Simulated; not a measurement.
# TaS2: the cost of one run

Computed with an electronic-structure code (DFT PBE+D3(BJ), scalar-relativistic, plane waves, PAW, unless a step's input says otherwise).

10 further runs of the same task are left out: 10 set aside as unsound or not needed.

**1. The system as given**

The structure is trigonal, space group P-3m1 (No. 164). Conventional cell: a = 3.350 Å, b = 3.350 Å, c = 5.860 Å, α = 90.00°, β = 90.00°, γ = 120.00°. Ta (site symmetry -3m) is surrounded by 6 S at 2.43 Å. Around S (site symmetry 3m) lie 3 Ta at 2.43 Å.

As a file:

```
CELL_PARAMETERS angstrom
3.35000 0.00000 0.00000
-1.67500 2.90119 0.00000
0.00000 0.00000 5.86000
ATOMIC_POSITIONS crystal
Ta 0.00000 0.00000 0.00000
S 0.33333 0.66667 0.25000
S 0.66667 0.33333 0.75000
```

Source of the structure: the Crystallography Open Database.

**8. The grid**

Atoms count from 1 in the order of the input.

The upper layer of a bilayer is slid along a line and lifted, both layers rigid.

First coordinate, slide of the upper layer along the long diagonal of the hexagonal surface cell, from S4 above S3: 9 values from 0.00 to 5.15 Å, periodic. Second coordinate, distance between the facing planes of atoms: 6 values from 2.94 to 4.74 Å.

Nothing else is relaxed. Energies count from the two layers apart. Points are written as (first, second).

(The set-up runs are not shown.)

**9. The run at (1.29 Å, 4.14 Å)**

File input.yaml:

```yaml
crystal:
  lattice:
    - [3.3435339237, 0.0, 0.0]
    - [-1.6717669619, 2.8955853164, 0.0]
    - [0.0, 0.0, 23.6702361997]
  atoms:
    - { symbol: S, position: [0.6666666667, 0.3333333333, 0.1901121713] }
    - { symbol: Ta, position: [0.0, 0.0, 0.2552808936] }
    - { symbol: S, position: [0.3333333333, 0.6666666667, 0.320449616] }
    - { symbol: S, position: [0.5555555556, 0.4444444444, 0.4953528136] }
    - { symbol: Ta, position: [-0.1111111111, 0.1111111111, 0.5605215359] }
    - { symbol: S, position: [0.2222222222, 0.7777777778, 0.6256902582] }
basis:
  ecutwfc: 420
kpoints:
  mp_grid: { grid: [12, 12, 1] }
hamiltonian:
  xc: pbe
  dispersion: d3bj
scf:
  occupations: { method: gaussian, width: 0.1 }
output:
  forces: true
  eigenvalues: true
efield:
  axis: 3
  dipole_correction: true
  ramp_width: 0.04
```

Started as:

```console
$ dft run input.yaml --threads 1 --pin off --max-ram 3072MiB --backend cpu --events-out ev --progress --plain --runs-dir out
```

What time and memory should one allow on 1 thread of Intel Xeon 6975P-C (Granite Rapids), shared host?

About 10 s, with a peak of 0.6 GiB.
